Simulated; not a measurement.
# NaGdSe2 (NaFeO2-type structure)

Computed with an electronic-structure code (plane waves, PAW, 420 eV cutoff): PBE+U (U_eff = 6 eV on Gd 4f), scalar-relativistic, collinear spin, Γ-centred 6×6×6 mesh, 0.05 eV Gaussian smearing; PAW files: the program's generated set soft_2.

```cif
data_structure
_symmetry_space_group_name_H-M 'P 1'
_symmetry_Int_Tables_number 1
_cell_length_a 7.4130
_cell_length_b 7.4130
_cell_length_c 7.4130
_cell_angle_alpha 32.859
_cell_angle_beta 32.859
_cell_angle_gamma 32.859
_cell_volume 106.69
loop_
_atom_site_label
_atom_site_type_symbol
_atom_site_fract_x
_atom_site_fract_y
_atom_site_fract_z
_atom_site_occupancy
Na1 Na 0.50000 0.50000 0.50000 1
Gd1 Gd 0.00000 0.00000 0.00000 1
Se1 Se 0.25614 0.25614 0.25614 1
Se2 Se 0.74386 0.74386 0.74386 1
```

The cell came from substitution into a structure type; no database entry of this phase was matched, which doesn't show that none exists.

The geometry is fixed. Moments are started on Gd in several ways. q is the propagation vector of an order in a doubled cell, in units of this cell's reciprocal vectors; doubled cells take an equivalent mesh or are counted from a ferromagnetic run in the same cell, unless said otherwise. Energies count from the first row, the state in which the cell was relaxed.

The starts:
- ferromagnetic
- no spin polarisation
- antiparallel, q = (0, 0, 1/2)
- antiparallel, q = (0, 1/2, 1/2)
- antiparallel, q = (1/2, 1/2, 1/2)

(1) Which start ends lowest?

Answer:

(1) None is resolved: all magnetic starts end within 0.2 meV/atom of each other.

| start | largest typed moment (μB) | ΔE (meV/atom) | gap on the mesh (eV) | P (GPa) | final spin moments (μB) |
| --- | --- | --- | --- | --- | --- |
| ferromagnetic | 7.71* | 0.0 | 1.58 | 0.0 | Gd 7.01 |
| no spin polarisation | 0.00 | 2323.1 | metal | 1.4 | none |
| antiparallel, q = (0, 0, 1/2) | 7.00* | -0.2 | 1.84 | 0.0 | Gd 7.01, -7.01 |
| antiparallel, q = (0, 1/2, 1/2) | 7.00* | -0.2 | 1.84 | 0.0 | Gd 7.01, -7.01 |
| antiparallel, q = (1/2, 1/2, 1/2) | 7.00* | 0.0 | 1.74 | 0.0 | Gd 7.01, -7.01 |

A star marks runs that didn't start from the typed moments alone: they went on from the state of an earlier run.

The row without spin polarisation prices the pairing of the open shell's electrons, in one of several fillings that the shell can take under U, not a magnetic ordering energy.

Only orders that fit these small cells were tried, so the real crystal's order may be another.

Hund's first rule gives Gd³⁺ with 7 f electrons 7 unpaired spins, a spin moment of 7 μB; the run has 7.01 μB on Gd (atomic spheres) and 7.04 f electrons on orthogonalised orbitals. The moment is close to the ion's, so in this run the shell is localised and nearly fully polarised.

Spin–orbit coupling is left out. Site moments are of spin, integrated over atomic spheres.

Cost: 7 of the runs behind this (inputs of 4 to 8 atoms) took 8.2 to 50 s of wall time each (median 22 s), on 2 threads of Arm Neoverse V2. Among them: PBE+U single point (5 runs, 4 to 8 atoms), 8.2 to 45 s each; PBE+U fixed-volume relaxation (4 atoms), 22 s. Launch command: `dft run input.yaml --threads 2 --pin off --max-ram 2662MiB --backend cpu --events-out ev --progress --plain --runs-dir out`. Each time covers all that its run computed. The hosts were shared, so the times are rough. The program was a development build.
